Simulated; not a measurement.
The calculation used an electronic-structure code, DFT PBE, scalar-relativistic, plane waves, PAW. Settings: cutoff 420 eV, Γ-centred meshes spaced at most about 0.3 Å⁻¹, and about 0.25 Å⁻¹ or finer for metals (2π included), Gaussian smearing. No spin polarisation.

These are static total energies at zero pressure.

Two relaxed structures of Si5N:

A.

Space group Cm (No. 8). a = 11.532 Å, b = 2.747 Å, c = 5.913 Å, α = 90.00°, β = 107.80°, γ = 90.00°
```json
{"atom": "Si", "site": "2a", "symmetry": "m", "x": "0.5132", "y": "0.5000", "z": "0.9537"}
{"atom": "Si", "site": "2a", "symmetry": "m", "x": "0.6733", "y": "0.0000", "z": "0.5774"}
{"atom": "Si", "site": "2a", "symmetry": "m", "x": "0.9887", "y": "0.0000", "z": "0.3393"}
{"atom": "Si", "site": "2a", "symmetry": "m", "x": "0.8425", "y": "0.5000", "z": "0.4926"}
{"atom": "Si", "site": "2a", "symmetry": "m", "x": "0.7126", "y": "0.0000", "z": "0.0113"}
{"atom": "N", "site": "2a", "symmetry": "m", "x": "0.9364", "y": "0.5000", "z": "0.7923"}
```

B.

Space group Cm (No. 8). a = 7.247 Å, b = 6.195 Å, c = 4.477 Å, α = 90.00°, β = 94.14°, γ = 90.00°
| atom | site | symmetry | x | y | z |
| --- | --- | --- | --- | --- | --- |
| Si | 4b | 1 | 0.7116 | 0.2587 | 0.0700 |
| Si | 4b | 1 | 0.4728 | 0.3109 | 0.3948 |
| Si | 2a | m | 0.5086 | 0.0000 | 0.7500 |
| N | 2a | m | 0.2836 | 0.0000 | 0.8965 |

**Question.** Which form is favoured at zero pressure, and by what margin per atom?

**Answer.** B is lower, by 98 meV/atom. A has space group Cm (No. 8), 14.9 Å³/atom and no gap on its mesh; B has space group Cm (No. 8), 16.7 Å³/atom and no gap. A and B both hold Si–Si bonds in all directions. The lower one is the more open, so pressure narrows the difference. Even the lower one lies +0.12 eV/atom against the reference forms of the elements (uncorrected), a margin that errors in the energy of the gaseous reference can exceed. In A, Si on its first site has 2 N at 1.75 Å, 1 Si at 2.38 Å and 4 Si at 2.61–2.75 Å; around Si on its second site lie 5 Si at 2.47–2.56 Å and 2 Si at 2.75 Å; N has 3 Si at 1.75–1.77 Å; 3 more sites not described. In B, around Si on a site of symmetry 1 lie 1 N at 1.78 Å, 2 Si at 2.34–2.36 Å and 1 Si at 2.55 Å; Si on a second site of symmetry 1 has 4 Si at 2.34–2.50 Å; around N lie 3 Si at 1.78–1.80 Å; 1 more site not described. Both come from invented guesses. The lowest form computed isn't among them: it has space group P1 (No. 1), 16.6 Å³/atom and lies 134 meV/atom below the best shown.

Cells relaxed within their symmetry can be saddle points. Some structure types and database cells were kept out of the candidates from the start, so a known form may be missing.
